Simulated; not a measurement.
Level of theory: DFT PBE, scalar-relativistic, plane waves, PAW. All cells share a 420 eV cutoff and Γ-centred k meshes spaced at most about 0.3 Å⁻¹ (about 0.25 or finer for metals, 2π included). No spin polarisation in the final relaxations.

These are static total energies at zero pressure.

Two relaxed structures of LuNO:

A.

```
CELL_PARAMETERS angstrom
3.57907 0.00000 0.00000
-1.78954 3.09957 0.00000
0.00000 0.00000 6.07761
ATOMIC_POSITIONS crystal
Lu 0.00000 0.00000 0.00000
Lu 0.00000 0.00000 0.50000
N 0.33333 0.66667 0.25000
N 0.66667 0.33333 0.75000
O 0.33333 0.66667 0.75000
O 0.66667 0.33333 0.25000
```

B.

```
CELL_PARAMETERS angstrom
3.58752 0.00000 0.00000
-1.79376 3.10688 0.00000
0.00000 0.00000 3.03365
ATOMIC_POSITIONS crystal
Lu 0.33333 0.66667 0.00000
N 0.00000 0.00000 0.50000
O 0.66667 0.33333 0.50000
```

Question: Which form is favoured at zero pressure, and by what margin per atom?

Answer: A is lower, by 18 meV/atom. A has space group P6_3/mmc (No. 194), 11.2 Å³/atom and no gap on its mesh; B has space group P-6m2 (No. 187), 11.3 Å³/atom and no gap. Counting N or O atoms around Lu (for each partner element, those within 1.25 times its shortest distance or 1.15 times the sum of covalent radii, where it is the nearest in units of that sum or under 1.3), A and B both have Lu 12. Both come from invented guesses. A third cell relaxed alike, in P4/nmm, lies 1.01 eV/atom below the lower of the two.

Cells relaxed within their symmetry can be saddle points.

Time and hardware: 3 of the runs behind this (PBE cell relaxation; inputs of 3 to 6 atoms) took 94 s to 2.2 min of wall time each, on one thread of AMD EPYC 7R43 (Zen 3). Launch command: `dft run input.yaml --threads 1 --pin off --max-ram 2560MiB --backend cpu --events-out ev --progress --plain --runs-dir out`. The hosts were shared with other jobs. The program was a development build.
